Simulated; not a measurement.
Level of theory: DFT PBE, scalar-relativistic, plane waves, PAW. Settings: cutoff 420 eV, Γ-centred meshes spaced at most about 0.3 Å⁻¹, and about 0.25 Å⁻¹ or finer for metals (2π included), Gaussian smearing. No spin polarisation.

These are static total energies at zero pressure.

Question: Order these relaxed structures of TaBr₃F₂ by energy, lowest first, with the energy over the lowest of them.
1.

```xyz
6
Lattice="3.7149 0.0000 0.0000 -1.8574 3.2172 0.0000 0.0000 0.0000 10.0930" Properties=species:S:1:pos:R:3 pbc="T T T"
Ta    0.0000    0.0000    0.0000
Br    0.0000    0.0000    5.0465
Br    1.8574    1.0724    2.2788
Br    0.0000    2.1448    7.8142
F     0.0000    2.1448    0.4671
F     1.8574    1.0724    9.6260
```

2.

```xyz
6
Lattice="4.6619 2.6915 2.0851 -4.6619 2.6915 2.0851 0.0000 -5.3831 2.0851" Properties=species:S:1:pos:R:3 pbc="T T T"
Ta    0.0000    0.0000    3.1276
Br   -2.3309   -1.3458    2.0851
Br    0.0000    2.6915    2.0851
Br    2.3309   -1.3458    2.0851
F     0.0000    0.0000    1.2615
F     0.0000    0.0000    4.9937
```

3.

```xyz
6
Lattice="3.5376 0.0000 0.0000 0.0000 3.5376 0.0000 0.0000 0.0000 11.3605" Properties=species:S:1:pos:R:3 pbc="T T T"
Ta    1.7688    1.7688    1.9499
Br    0.0000    0.0000    7.4331
Br    0.0000    0.0000    3.2824
Br    1.7688    1.7688   10.8829
F     0.0000    0.0000    0.8693
F     1.7688    1.7688    3.9838
```

Answer: 2 (0 meV/atom), 1 (296 meV/atom), 3 (468 meV/atom). Forms: cell 2 R-3m; cell 1 P-3m1; cell 3 P4mm. Counting Br or F atoms around Ta (for each partner element, those within 1.25 times its shortest distance or 1.15 times the sum of covalent radii, where it is the nearest in units of that sum or under 1.3; a plus sign parts groups by distance over the sum of covalent radii): cell 2 has Ta 2+6; cell 1 has Ta 12; cell 3 has Ta 6. All come from invented guesses.

Weakly bound directions are ill-defined at this level, which has no dispersion term (P-3m1, P4mm), and this can change margins and order among such cells. Spin–orbit coupling, which can matter for Ta, is left out. Cells relaxed within their symmetry can be saddle points. Some candidate types were left out of the draw beforehand, so a known form may be missing.
